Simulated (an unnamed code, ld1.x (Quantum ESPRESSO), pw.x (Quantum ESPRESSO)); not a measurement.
Equation-of-state test of one TM potential (arsenic)

arsenic (As), norm-conserving Troullier–Martins (Kleinman–Bylander form), made with ld1.x (Quantum ESPRESSO) 7.5 (PBEsol, scalar-relativistic). Core [Ar] 3d10, reference 4s2 4p3. Waves: 4s (bound): rc 1.45 bohr; 4p (bound): rc 2.10 bohr; 4d channel at 0.35 Ry: rc 1.80 bohr. Local part: all-electron potential smoothed inside 2.34 bohr (lloc = -1). Core correction: none.

Crystal test: fcc As in pw.x 7.5, no spin, 13³ k-points, Fermi–Dirac smearing 0.01 Ry, cutoffs 60/240 Ry. The lattice is a test structure that the element need not adopt, and mesh and smearing are coarse.

pw.x input:

```
&control
  calculation='scf', prefix='x', pseudo_dir='./', outdir='./tmp', tstress=.true., disk_io='none'
/
&system
  ibrav=0, nat=1, ntyp=1, ecutwfc=60, ecutrho=240, nbnd=9,
  occupations='smearing', smearing='fd', degauss=0.01
/
&electrons
  conv_thr=1e-09, mixing_beta=0.4, electron_maxstep=70
/
ATOMIC_SPECIES
As 1.0 As.UPF
CELL_PARAMETERS angstrom
  0.00000000 2.10132192 2.10132192
  2.10132192 0.00000000 2.10132192
  2.10132192 2.10132192 0.00000000
ATOMIC_POSITIONS crystal
As 0.0000 0.0000 0.0000
K_POINTS automatic
13 13 13 0 0 0
```

```bash
pw.x < As.scf.in > As.scf.out
```

Q: How does the run end?

A: It converges; the pressure is -1442.34 GPa against -0.48 GPa from all-electron LAPW. The pseudo pressure rises with volume over the whole range, a mechanical instability. Note: ghost state, extra bound levels that the all-electron valence spectrum of the same l lacks: d at -898.9 eV. A true bound ghost makes a file unfit for plane-wave use. A pressure error of this size marks a broken potential; the numbers have no physical meaning. The log shows:

```
     number of k points=    84  Fermi-Dirac smearing, width (Ry)=  0.0100
     iteration #  1     ecut=    60.00 Ry     beta= 0.40
     total energy              =    -331.38233267 Ry
     estimated scf accuracy    <      13.38147714 Ry
     iteration #  2     ecut=    60.00 Ry     beta= 0.40
     total energy              =    -327.67412022 Ry
     estimated scf accuracy    <       4.76639317 Ry
     iteration #  3     ecut=    60.00 Ry     beta= 0.40
     total energy              =    -327.72997643 Ry
     estimated scf accuracy    <       0.00049761 Ry
     iteration #  4     ecut=    60.00 Ry     beta= 0.40
     total energy              =    -327.73108085 Ry
     estimated scf accuracy    <       0.00014132 Ry
     iteration #  5     ecut=    60.00 Ry     beta= 0.40
     total energy              =    -327.72983449 Ry
     estimated scf accuracy    <       0.00151538 Ry
     iteration #  6     ecut=    60.00 Ry     beta= 0.40
     total energy              =    -327.73033332 Ry
     estimated scf accuracy    <       0.00000092 Ry
     iteration #  7     ecut=    60.00 Ry     beta= 0.40
     total energy              =    -327.73033361 Ry
     estimated scf accuracy    <       0.00000010 Ry
     iteration #  8     ecut=    60.00 Ry     beta= 0.40
     total energy              =    -327.73033378 Ry
     estimated scf accuracy    <          1.7E-09 Ry
     iteration #  9     ecut=    60.00 Ry     beta= 0.40
     the Fermi energy is  -817.8837 ev
!    total energy              =    -327.73033378 Ry
     estimated scf accuracy    <          1.6E-11 Ry
     smearing contrib. (-TS)   =      -0.03292480 Ry
     The total energy is F=E-TS. E is the sum of the following terms:
     one-electron contribution =    -320.02901442 Ry
     hartree contribution      =      15.06370918 Ry
     xc contribution           =      -8.29949525 Ry
     ewald contribution        =     -14.43260848 Ry
     convergence has been achieved in   9 iterations
          total   stress  (Ry/bohr**3)                   (kbar)     P=   -14423.39
     Message from routine punch:
     Nothing written, as per user request (disk_io='none')
```

Run time: one of the runs behind this took 3.9 s on one thread of Arm Neoverse V1. The machine was shared, so the time is rough.
